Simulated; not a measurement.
# Equation of state of MnN

```yaml
crystal:
  lattice:
    - [0.00000, 2.05337, 2.05337]
    - [2.05337, 0.00000, 2.05337]
    - [2.05337, 2.05337, 0.00000]
  atoms:
    - { symbol: Mn, position: [0.00000, 0.00000, 0.00000] }
    - { symbol: N, position: [0.50000, 0.50000, 0.50000] }
```

The conventional cell has a = 4.107 Å, b = 4.107 Å, c = 4.107 Å, α = 90.00°, β = 90.00°, γ = 90.00°. Mn (atom 1) has 6 N at 2.05 Å as nearest neighbours. N (atom 2) has 6 Mn at 2.05 Å as nearest neighbours.

The structure comes from a relaxation in the same program, started in the rocksalt type, and has space group Fm-3m. Whether it is a known phase or the ground state wasn't checked.

The magnetic state is the one reached from the start moments; no search over orders was made, so it needn't be the ground state.

All numbers are computed: DFT, PBE, all-electron LAPW, scalar-relativistic; DFT, PBE, PAW with the program's default frozen-core files, scalar-relativistic.

For LAPW: a Γ-centred 14×14×14 k mesh, Fermi–Dirac smearing of 0.05 eV, basis error target 0.25 meV/atom, spin-polarised from start moments Mn1 4 μB. PAW takes a cutoff of 420 eV at this cell. The runs share mesh, smearing and spin set-up. Plane-wave (PAW) pressures include the program's estimate of the Pulay term.

The cell above is scaled evenly, with fractional coordinates and shape held.

| V/V(cell) | V (Å³/atom) | P, LAPW (GPa) | P, PAW (GPa) | moment, LAPW (μB) | free energy over the lowest listed, PAW (meV/atom) |
| --- | --- | --- | --- | --- | --- |
| 0.9600 | 8.311 | 8.54 | 8.67 | 2.63 | 8.6 |
| 0.9800 | 8.484 | 3.67 | 3.81 | 2.71 | 2.0 |
| 1.0000 | 8.658 | -0.15 | 0.00 | 2.82 | 0.0 |
| 1.0200 | 8.831 | ? | ? | ? | ? |
| 1.0400 | 9.004 | -4.82 | -4.65 | 3.09 | 5.7 |

Q: Fill in the row V/V(cell) = 1.0200.

A: P, LAPW (GPa) = -2.97, P, PAW (GPa) = -2.80, moment, LAPW (μB) = 2.95, free energy over the lowest listed, PAW (meV/atom) = 1.6.

Run times: 10 timed runs behind this (inputs of 2 atoms) took 3.5 to 27 s of wall time each (median 18 s), on one thread (processor not recorded). Launch command: `dft run input.yaml --threads 1 --pin off --max-ram 3072MiB --backend cpu --events-out ev --progress --plain --runs-dir out`. The program was a development build.
